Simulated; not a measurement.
# A series in volume per atom on SrPb3

All results are calculated. Plane-wave density functional theory, PAW datasets, Gaussian smearing 0.05 eV: one cell in which all forces lie under 0.002 eV/angstrom; stress (xx yy zz yz xz xy) and pressure positive in compression; site moments are of spin alone; formation energy from the elements run alike, uncorrected.

Cell of the first row (space group Pm-3m, No. 221):
```
CELL_PARAMETERS angstrom
4.87260 0.00000 0.00000
0.00000 4.87260 0.00000
0.00000 0.00000 4.87260
ATOMIC_POSITIONS crystal
Sr 0.00000 0.00000 0.00000
Pb 0.00000 0.50000 0.50000
Pb 0.50000 0.50000 0.00000
Pb 0.50000 0.00000 0.50000
```

Settings of every row: paw set soft_2; functional PBEsol; spin treatment none; moment partition spheres; spin axis none; wave cutoff 420 eV; k mesh 6x6x6; SCF start atoms; lower state search light; symmetry use detected.

Atom first moment, atom hubbard u: 0 on all atoms.

Limits: formation energy without spin-orbit coupling on heavy elements; the cell comes from a prototype or a list of computed structures and needn't be the stable phase.

| row | volume per atom (Å³) | pressure (GPa) | formation energy (eV per atom) | energy above relaxed cell (meV per atom) |
| --- | --- | --- | --- | --- |
| 1 | 28.921 | 1.931 | -0.3795 | 7.01 |
| 2 | 29.524 | 0.913 | -0.3848 | 1.69 |
| 3 | 30.126 | ? | ? | ? |
| 4 | 30.729 | -0.811 | -0.3849 | 1.55 |
| 5 | 30.848 | -0.962 | -0.3843 | 2.2 |
| 6 | 31.115 | -1.287 | -0.3824 | 4.08 |
| 7 | 31.331 | -1.540 | -0.3805 | 6 |

Question: what pressure and formation energy should row 3 give?

Worked fit of pressure. Take u = (V_r/V)^(2/3) − 1 with V_r = 30.788 Å³ an atom, which is twice the finite (Eulerian) strain; such expansions in the strain, on which the Birch-Murnaghan equation of state is built, carry the rest volume and the bulk modulus. The shown rows have u = 0.04259, 0.02834, 0.00128, -0.0013, -0.00702, -0.01159. Least squares give pressure = −0.8868 + 58.382 × u + 182.3 × u² GPa; a straight line predicts inner rows, each left out in turn, worse (root mean square 0.051 against 0.0016 GPa). The rows lie off it by 0.001, -0.001, 0.001, 0.000, 0.001, -0.001. The pressure vanishes at u = 0.0145, or V = 30.13 Å³ an atom, and there the bulk modulus at fixed shape and fractions is B = −V dP/dV = (2/3)(1 + u) dP/du = 43.1 GPa. The withheld row has u = 0.0146, so the fit gives −0.8868 + 58.382 × (0.0146) + 182.3 × (0.0146)² = 0.004 GPa.

The calculation gave 0.003 GPa. The fit lies 0.001 GPa (35 % of the value, 0.029 % of the column's range) above it, one unit of the last digit.

Worked fit of formation energy. Take u = (V_r/V)^(2/3) − 1 with V_r = 30.788 Å³ an atom, which is twice the finite (Eulerian) strain; such expansions in the strain, on which the Birch-Murnaghan equation of state is built, carry the rest volume and the bulk modulus. The shown rows have u = 0.04259, 0.02834, 0.00128, -0.0013, -0.00702, -0.01159. Least squares give formation energy = −0.38463 − 0.2549 × u + 8.806 × u² eV per atom; a straight line predicts inner rows, each left out in turn, worse (root mean square 0.0024 against 4.1e-05 eV per atom). All shown rows lie on it to the printed digit. The withheld row has u = 0.0146, so the fit gives −0.38463 − 0.2549 × (0.0146) + 8.806 × (0.0146)² = -0.3865 eV per atom.

The calculation gave -0.3865 eV per atom. The fit meets it to the printed digit.

The other values of row 3: energy above relaxed cell 0 meV per atom.

Time and hardware: 7 timed runs behind this (PBEsol single point; inputs of 4 atoms) took 2.7 to 2.9 s of wall time each (median 2.8 s), on 4 threads (processor not recorded). Launch command: `dft run input.yaml --threads 4 --pin off --max-ram 4096MiB --backend cpu --events-out ev --progress --plain --runs-dir out`. The program was a development build.
